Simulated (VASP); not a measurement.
# CdSe (P6_3mc) in VASP: single point with r2SCAN

Aim: the single point of CdSe with r2SCAN.

Everything below comes from runs of VASP 6.6.1. Logs are shortened: lines on timing, memory, paths and dates and some standing lists are left out, and cuts for length are marked.

**Measured values to compare with.**

A printed reference work, data compilation reports, for a bulk crystal of CdSe at 2 K: band gap 1.841 eV.

How close the calculation comes is told below.

### Step 1. The cell of the first run

Symmetry: P6_3mc, No. 186, hexagonal system. The conventional cell has a = 4.341 Å, b = 4.341 Å, c = 7.077 Å, α = 90.00°, β = 90.00°, γ = 120.00°. Within 3.5 Å of Cd (site symmetry 3m) lie 4 Se at 2.66 Å. Within 3.5 Å of Se (site symmetry 3m) lie 4 Cd at 2.66 Å.

### Step 2. Single point, r2SCAN

File POSCAR:

```
CdSe
1.0
    4.3407184386      0.0000000000      0.0000000000
   -2.1703592193      3.7591724385      0.0000000000
    0.0000000000      0.0000000000      7.0766648688
Cd Se
2 2
Direct
    0.3333333333      0.6666666667      0.0045236758
    0.6666666667      0.3333333333      0.5045236758
    0.3333333333      0.6666666667      0.3804763242
    0.6666666667      0.3333333333      0.8804763242
```

File INCAR.step1:

```
PREC     = Accurate       # precision mode
ENCUT    = 550            # plane-wave cutoff, eV
ISMEAR   = 0              # smearing method
SIGMA    = 0.01           # smearing width, eV
LREAL    = F              # projectors in reciprocal space
LASPH    = T              # aspherical terms in the spheres
NELM     = 120            # most SCF steps
NBANDS   = 26             # bands
GGA      = PE             # functional
ALGO     = Normal         # electronic algorithm
EDIFF    = 1E-5           # SCF threshold, eV
LWAVE    = T              # write WAVECAR
LCHARG   = F              # write CHGCAR
GGA_COMPAT= F
```

File INCAR.step2:

```
PREC     = Accurate       # precision mode
ENCUT    = 550            # plane-wave cutoff, eV
EDIFF    = 1E-6           # SCF threshold, eV
ISMEAR   = 0              # smearing method
SIGMA    = 0.01           # smearing width, eV
LREAL    = F              # projectors in reciprocal space
LASPH    = T              # aspherical terms in the spheres
NELM     = 120            # most SCF steps
ALGO     = Normal         # electronic algorithm
ISIF     = 2              # what is computed and relaxed
LWAVE    = F              # write WAVECAR
LCHARG   = F              # write CHGCAR
METAGGA  = R2SCAN         # meta-GGA
LMIXTAU  = T            
NBANDS   = 26             # bands
ISTART   = 1            
GGA_COMPAT= F
```

File KPOINTS:

```
Automatic mesh
0
Gamma
  6 6 4
```

Potentials or basis: VASP PAW PBE potentials, release 64 (Cd, Se).

On the command line:

```
cat potpaw_PBE.64/Cd/POTCAR potpaw_PBE.64/Se/POTCAR > POTCAR
cp INCAR.step1 INCAR
mpirun -np 1 vasp_std > vasp.out
cp INCAR.step2 INCAR
mpirun -np 1 vasp_std > vasp.out
```

OUTCAR:

```text
PREC = Accurate
   ENCUT = 550
   EDIFF = 1E-6
   ISMEAR = 0
   LREAL = F
   LASPH = T
   NELM = 120
   ISIF = 2
   METAGGA = R2SCAN
   ISTART = 1

 ion  position               nearest neighbor table
   1  0.333  0.667  0.005-   4 2.66   4 2.66   4 2.66   3 2.66
   2  0.667  0.333  0.505-   3 2.66   3 2.66   3 2.66   4 2.66
   3  0.333  0.667  0.380-   2 2.66   2 2.66   2 2.66   1 2.66
   4  0.667  0.333  0.880-   1 2.66   1 2.66   1 2.66   2 2.66

  LATTYP: Found a hexagonal cell.
 ALAT       =     4.3407184386
 C/A-ratio  =     1.6302980645

  Lattice vectors:

 A1 = (   4.3407184386,   0.0000000000,   0.0000000000)
 A2 = (  -2.1703592193,   3.7591724385,   0.0000000000)
 A3 = (   0.0000000000,   0.0000000000,   7.0766648688)

Analysis of symmetry for initial positions (statically):
=====================================================================
 Subroutine PRICEL returns:
 Original cell was already a primitive cell.

 Routine SETGRP: Setting up the symmetry group for a
 hexagonal supercell.

 Subroutine GETGRP returns: Found 12 space group operations
 (whereof  6 operations were pure point group operations)
 out of a pool of 24 trial point group operations.

The static configuration has the point symmetry C_3v.
 The point group associated with its full space group is C_6v.

Analysis of symmetry for dynamics (positions and initial velocities):
=====================================================================
 Subroutine PRICEL returns:
 Original cell was already a primitive cell.

 Routine SETGRP: Setting up the symmetry group for a
 hexagonal supercell.

 Subroutine GETGRP returns: Found 12 space group operations
 (whereof  6 operations were pure point group operations)
 out of a pool of 24 trial point group operations.

The dynamic configuration has the point symmetry C_3v.
 The point group associated with its full space group is C_6v.

 Subroutine INISYM returns: Found 12 space group operations
 (whereof  6 operations are pure point group operations),
 and found     1 'primitive' translations

----------------------------------------------------------------------------------------

                                     Primitive cell

  volume of cell :     115.4735

  direct lattice vectors                    reciprocal lattice vectors
     4.340718439  0.000000000  0.000000000     0.230376610  0.133007998  0.000000000
    -2.170359219  3.759172438  0.000000000     0.000000000  0.266015996  0.000000000
     0.000000000  0.000000000  7.076664869     0.000000000  0.000000000  0.141309504

  length of vectors
     4.340718439  4.340718439  7.076664869     0.266015996  0.266015996  0.141309504

  position of ions in fractional coordinates (direct lattice)
     0.333333333  0.666666667  0.004523676
     0.666666667  0.333333333  0.504523676
     0.333333333  0.666666667  0.380476324
     0.666666667  0.333333333  0.880476324

  ion indices of the primitive-cell ions
   primitive index   ion index
                 1           1
                 2           2
                 3           3
                 4           4

----------------------------------------------------------------------------------------

 KPOINTS: Automatic mesh

Automatic generation of k-mesh.
 Grid dimensions read from file:
 generate k-points for:    6    6    4

 Generating k-lattice:

  Cartesian coordinates                     Fractional coordinates (reciprocal lattice)
     0.038396102  0.022168000  0.000000000     0.166666667 -0.000000000  0.000000000
     0.000000000  0.044335999  0.000000000     0.000000000  0.166666667  0.000000000
     0.000000000  0.000000000  0.035327376     0.000000000  0.000000000  0.250000000

  Length of vectors
     0.044335999  0.044335999  0.035327376

  Shift w.r.t. Gamma in fractional coordinates (k-lattice)
     0.000000000  0.000000000  0.000000000

 Subroutine IBZKPT returns following result:
 ===========================================

 Found     21 irreducible k-points:

 Following reciprocal coordinates:
            Coordinates               Weight
  0.000000  0.000000  0.000000      1.000000
  0.166667 -0.000000  0.000000      6.000000
  0.333333  0.000000  0.000000      6.000000
  0.500000 -0.000000  0.000000      3.000000
  0.166667  0.166667  0.000000      6.000000
  0.333333  0.166667  0.000000     12.000000
[... 13 lines left out ...]
  0.333333  0.166667  0.500000     12.000000
  0.333333  0.333333  0.500000      2.000000
   k-points           NKPTS =     21   k-points in BZ     NKDIM =     21   number of bands    NBANDS=     26
   number of dos      NEDOS =    301   number of ions     NIONS =      4
   total plane-waves  NPLWV =  69984
   dimension x,y,z NGX =    36 NGY =   36 NGZ =   54
   dimension x,y,z NGXF=    72 NGYF=   72 NGZF=  108
   ions per type =               2   2
   NGX,Y,Z   is equivalent  to a cutoff of  13.79, 13.79, 12.69 a.u.
   NGXF,Y,Z  is equivalent  to a cutoff of  27.58, 27.58, 25.37 a.u.
 SYSTEM =  unknown system
   PREC   = accura    normal or accurate (medium, high low for compatibility)
   ISTART =      1    job   : 0-new  1-cont  2-samecut
   ICHARG =      0    charge: 1-file 2-atom 10-const
   ISPIN  =      1    spin polarized calculation?
   LNONCOLLINEAR =      F non collinear calculations
   LSORBIT =      F    spin-orbit coupling
   LASPH  =      T    aspherical Exc in radial PAW
   ENCUT  =  550.0 eV  40.42 Ry    6.36 a.u.   8.30  8.30 13.53*2*pi/ulx,y,z
   NELM   =    120;   NELMIN=  2; NELMDL=  0     # of ELM steps
   EDIFF  = 0.1E-05   stopping-criterion for ELM
   LREAL  =      F    real-space projection
[... 7 lines left out ...]
   TEBEG  =    0.0;   TEEND  =   0.0 temperature during run
   PSTRESS=    0.0 pullay stress
   NELECT =      36.0000    total number of electrons
   NUPDOWN=      -1.0000    fix difference up-down
   EMIN   =  10.00;   EMAX   =-10.00  energy-range for DOS
   EFERMI =   0.00;   METHOD = LEGACY
   ISMEAR =     0;   SIGMA  =   0.01  broadening in eV -4-tet -1-fermi 0-gaus
   EFERMI_NEDOS =   21; number of points for ismear=-14 and -15
   IALGO  =     38    algorithm
   IMIX   =      4    mixing-type and parameters
     AMIX     =   0.40;   BMIX     =  1.00
     AMIX_MAG =   1.60;   BMIX_MAG =  1.00
  volume/ion in A,a.u.               =      28.87       194.81
  Fermi-wavevector in a.u.,A,eV,Ry     =   1.110064  2.097718 16.765683  1.232243
  Thomas-Fermi vector in A             =   2.246612
   LORBIT       =      0    0 simple, 1 ext, 2 COOP (PROOUT), +10 PAW based schemes
   METAGGA = R2SCAN    functional components
   LHFCALC =     F    Hartree Fock is set to
   AEXX    =    0.0000 exact exchange contribution
   IVDW    =     0    specifies the selected vdW correction
   LEPSILON=     F    determine dielectric tensor
   LRPA    =     F    only Hartree local field effects (RPA)
 non-spin polarized calculation
 Gauss-broadening in eV      SIGMA  =   0.01
  energy-cutoff  :      550.00
  volume of cell :      115.47
 maximum number of plane-waves:      3408
 NGX is ok and might be reduce to    36

 number of electron      35.9999991 magnetization

 Free energy of the ion-electron system (eV)
  ---------------------------------------------------
  ext. energy  EPLUGINS =         0.00000000
  ---------------------------------------------------
  free energy    TOTEN  =       -71.83002945 eV

  energy without entropy =      -71.83002945  energy(sigma->0) =      -71.83002945

 E-fermi :   0.4868     XC(G=0):  -9.2961

 val. band max:        0.4435007994   @ k =   0.0000   0.0000   0.0000
 cond. band min:       1.5371477673   @ k =   0.0000   0.0000   0.0000
 fundamental gap:      1.0936469678
 Fermi energy:         0.4867708175

 k-point     1 :       0.0000    0.0000    0.0000
  band No.  band energies     occupation
      1     -12.4338      2.00000
      2     -12.0713      2.00000
      3      -7.6328      2.00000
      4      -7.6268      2.00000
      5      -7.6268      2.00000
      6      -7.5583      2.00000
[... 18 lines left out ...]
     25       7.9939      0.00000
     26       8.4998      0.00000

 k-point     2 :       0.1667   -0.0000    0.0000
  band No.  band energies     occupation
      1     -12.3544      2.00000
      2     -12.0360      2.00000
      3      -7.6079      2.00000
      4      -7.5986      2.00000
      5      -7.5590      2.00000
      6      -7.5192      2.00000
[... 18 lines left out ...]
     25       8.0639      0.00000
     26       8.6233      0.00000

 k-point     3 :       0.3333    0.0000    0.0000
  band No.  band energies     occupation
      1     -12.1817      2.00000
      2     -11.9765      2.00000
      3      -7.5640      2.00000
      4      -7.5531      2.00000
      5      -7.4474      2.00000
      6      -7.4409      2.00000
[... 18 lines left out ...]
     25       8.7269      0.00000
     26       9.2214      0.00000

 k-point     4 :       0.5000   -0.0000    0.0000
  band No.  band energies     occupation
      1     -12.0781      2.00000
      2     -11.9627      2.00000
      3      -7.5482      2.00000
      4      -7.5374      2.00000
      5      -7.4044      2.00000
      6      -7.3880      2.00000
[... 18 lines left out ...]
     25       8.8043      0.00000
     26      10.6558      0.00000
[... 409 lines left out ...]
      1     -12.1037      2.00000
      2     -12.1037      2.00000
      3      -7.5285      2.00000
      4      -7.5285      2.00000
      5      -7.5072      2.00000
      6      -7.5072      2.00000
[... 18 lines left out ...]
     25       8.4527      0.00000
     26       8.4527      0.00000

 k-point    20 :       0.3333    0.1667    0.5000
  band No.  band energies     occupation
      1     -12.0147      2.00000
      2     -12.0147      2.00000
      3      -7.5010      2.00000
      4      -7.5010      2.00000
      5      -7.4726      2.00000
      6      -7.4726      2.00000
[... 18 lines left out ...]
     25       8.9197      0.00000
     26       8.9197      0.00000

 k-point    21 :       0.3333    0.3333    0.5000
  band No.  band energies     occupation
      1     -11.9857      2.00000
      2     -11.9857      2.00000
      3      -7.4807      2.00000
      4      -7.4807      2.00000
      5      -7.4701      2.00000
      6      -7.4701      2.00000
[... 18 lines left out ...]
     25       9.8326      0.00000
     26       9.8379      0.00000

------------------------ aborting loop because EDIFF is reached ----------------------------------------

  FORCE on cell =-STRESS in cart. coord.  units (eV):
  Direction    XX          YY          ZZ          XY          YZ          ZX
  --------------------------------------------------------------------------------------
  -------------------------------------------------------------------------------------
  Total        0.1595429      0.1595429      0.1623961      0.0000000      0.0000000      0.0000000
  in kB        2.2136327      2.2136327      2.2532204      0.0000000      0.0000000      0.0000000
  external PRESSURE =       2.2268286 kB  Pullay stress =       0.0000000 kB

 VOLUME and BASIS-vectors are now :
 -----------------------------------------------------------------------------
  energy-cutoff  :      550.00
  volume of cell :      115.47
      direct lattice vectors                 reciprocal lattice vectors
     4.340718439  0.000000000  0.000000000     0.230376610  0.133007998  0.000000000
    -2.170359219  3.759172438  0.000000000     0.000000000  0.266015996  0.000000000
     0.000000000  0.000000000  7.076664869     0.000000000  0.000000000  0.141309504

 POSITION                                       TOTAL-FORCE (eV/Angst)
 -----------------------------------------------------------------------------------
     -0.00000      2.50611      0.03201        -0.000000      0.000000      0.000978
      2.17036      1.25306      3.57034         0.000000     -0.000000      0.000978
     -0.00000      2.50611      2.69250        -0.000000      0.000000     -0.000978
      2.17036      1.25306      6.23084         0.000000      0.000000     -0.000978
 -----------------------------------------------------------------------------------
    total drift:                               -0.000000      0.000000      0.002900

  FREE ENERGIE OF THE ION-ELECTRON SYSTEM (eV)
  ---------------------------------------------------
  free  energy   TOTEN  =       -71.8300294523 eV

  energy  without entropy=      -71.8300294523  energy(sigma->0) =      -71.83002945
```

Wall time 4.8 min (1 thread of Intel Xeon (Emerald Rapids), shared host); peak memory 0.3 GiB.

Results:

```
Free energy            : -71.8300 eV
Pressure               : 0.2 GPa
Band gap on the k mesh : 1.09 eV
```

Levels at points of the mesh, in eV from the valence-band top:
| k point | band 14 | band 15 | band 16 | band 17 | band 18 | band 19 | band 20 | band 21 | band 22 | band 23 |
| --- | --- | --- | --- | --- | --- | --- | --- | --- | --- | --- |
| (0.00, 0.00, 0.00) | -0.74 | -0.74 | -0.04 | 0.00 | 0.00 | 1.09 | 2.64 | 6.38 | 6.38 | 6.68 |
| (0.50, 0.00, 0.00) | -3.53 | -2.58 | -1.80 | -1.28 | -0.73 | 3.63 | 3.71 | 5.09 | 6.55 | 6.93 |
| (0.00, 0.00, 0.50) | -2.56 | -0.38 | -0.38 | -0.38 | -0.38 | 2.78 | 2.78 | 6.27 | 6.27 | 6.76 |
| (0.50, 0.00, 0.50) | -4.10 | -1.31 | -1.31 | -1.31 | -1.31 | 3.33 | 3.33 | 5.27 | 5.27 | 8.12 |

Caveat: the PAW data sets were made with another functional, which shifts forces and pressure a little.

### Step 3. How close it comes

Step 2. Measured gap of CdSe: 1.841 eV (2 K; a printed reference work, data compilation). This calculation gives 1.09 eV (-0.75 eV). Spin-orbit coupling on Cd, Se is left out. The value is that of r2SCAN, without temperature or zero-point motion.
